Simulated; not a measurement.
Theory: DFT PBE, scalar-relativistic, plane waves, PAW. All cells share a 420 eV cutoff and Γ-centred k meshes spaced at most about 0.3 Å⁻¹ (about 0.25 or finer for metals, 2π included). No spin polarisation.

All energies are static (0 K, no zero-point motion).

Problem. Order these relaxed structures of B₃C₂ by energy, lowest first, with the energy over the lowest of them.
1.

```cif
data_structure
_symmetry_space_group_name_H-M 'R-3m:H'
_symmetry_Int_Tables_number 166
_cell_length_a 2.6933
_cell_length_b 2.6933
_cell_length_c 21.0643
_cell_angle_alpha 90.000
_cell_angle_beta 90.000
_cell_angle_gamma 120.000
_cell_volume 132.32
loop_
_atom_site_label
_atom_site_type_symbol
_atom_site_symmetry_multiplicity
_atom_site_Wyckoff_symbol
_atom_site_fract_x
_atom_site_fract_y
_atom_site_fract_z
_atom_site_occupancy
B1 B 3 a 0.00000 0.00000 0.00000 1
B2 B 6 c 0.00000 0.00000 0.26018 1
C1 C 6 c 0.33333 0.66667 0.07036 1
```

2.

```cif
data_structure
_symmetry_space_group_name_H-M 'Cm'
_symmetry_Int_Tables_number 8
_cell_length_a 6.9572
_cell_length_b 2.7907
_cell_length_c 3.8079
_cell_angle_alpha 90.000
_cell_angle_beta 91.996
_cell_angle_gamma 90.000
_cell_volume 73.89
loop_
_atom_site_label
_atom_site_type_symbol
_atom_site_symmetry_multiplicity
_atom_site_Wyckoff_symbol
_atom_site_fract_x
_atom_site_fract_y
_atom_site_fract_z
_atom_site_occupancy
B1 B 2 a 0.42043 0.50000 0.90621 1
B2 B 2 a 0.01242 0.50000 0.47670 1
B3 B 2 a 0.30367 0.00000 0.72031 1
C1 C 2 a 0.18393 0.50000 0.79483 1
C2 C 2 a 0.01672 0.50000 0.06503 1
```

3.

```cif
data_structure
_symmetry_space_group_name_H-M 'I-4m2'
_symmetry_Int_Tables_number 119
_cell_length_a 2.7239
_cell_length_b 2.7239
_cell_length_c 19.2132
_cell_angle_alpha 90.000
_cell_angle_beta 90.000
_cell_angle_gamma 90.000
_cell_volume 142.56
loop_
_atom_site_label
_atom_site_type_symbol
_atom_site_symmetry_multiplicity
_atom_site_Wyckoff_symbol
_atom_site_fract_x
_atom_site_fract_y
_atom_site_fract_z
_atom_site_occupancy
B1 B 4 e 0.50000 0.50000 0.09313 1
B2 B 2 a 0.00000 0.00000 0.00000 1
B3 B 4 e 0.50000 0.50000 0.31574 1
B4 B 2 d 0.50000 0.00000 0.25000 1
C1 C 4 f 0.00000 0.50000 0.14643 1
C2 C 4 f 0.50000 0.00000 0.45106 1
```

4.

```cif
data_structure
_symmetry_space_group_name_H-M 'R-3m:H'
_symmetry_Int_Tables_number 166
_cell_length_a 2.7392
_cell_length_b 2.7392
_cell_length_c 21.6639
_cell_angle_alpha 90.000
_cell_angle_beta 90.000
_cell_angle_gamma 120.000
_cell_volume 140.77
loop_
_atom_site_label
_atom_site_type_symbol
_atom_site_symmetry_multiplicity
_atom_site_Wyckoff_symbol
_atom_site_fract_x
_atom_site_fract_y
_atom_site_fract_z
_atom_site_occupancy
B1 B 6 c 0.33333 0.66667 0.07210 1
B2 B 3 a 0.00000 0.00000 0.00000 1
C1 C 6 c 0.66667 0.33333 0.26307 1
```

Solution. 4 (0 meV/atom), 3 (297 meV/atom), 2 (426 meV/atom), 1 (667 meV/atom). Forms: cell 4 R-3m; cell 3 I-4m2; cell 2 Cm; cell 1 R-3m. Counting C atoms around B (those within 1.25 times the shortest such distance or 1.15 times the sum of covalent radii, 1.27 where that leaves under three; a plus sign parts nearer from farther groups; the shortest distance is added where it exceeds 1.18 times the sum of covalent radii; a slash parts the counts of unlike sites): cell 4 has B 2/3; cell 3 has B 2/4/8 from 2.8 Å; cell 2 has B 2/2+1/3; cell 1 has B 3/6 from 2.1 Å. Cell 3 holds B–B nets (shortest 1.86 Å); cell 2 holds B–B chains (shortest 1.75 Å) and C–C pairs (shortest 1.58 Å) (bonds between like non-metal atoms; other contacts aren't counted). All come from invented guesses. Even the lowest of the cells shown lies +0.20 eV/atom against the elements.

Weakly bound directions are ill-defined at this level, which has no dispersion term (R-3m at 9.4 Å³/atom, R-3m at 8.8 Å³/atom), and this can change margins and order among such cells. In R-3m at 9.4 Å³/atom, Cm, R-3m at 8.8 Å³/atom an odd number of electrons in the primitive cell allows no gap without spin; a larger cell or a magnetic state could open one. Cells relaxed within their symmetry can be saddle points. Some candidate types were left out of the draw beforehand, so a known form may be missing.
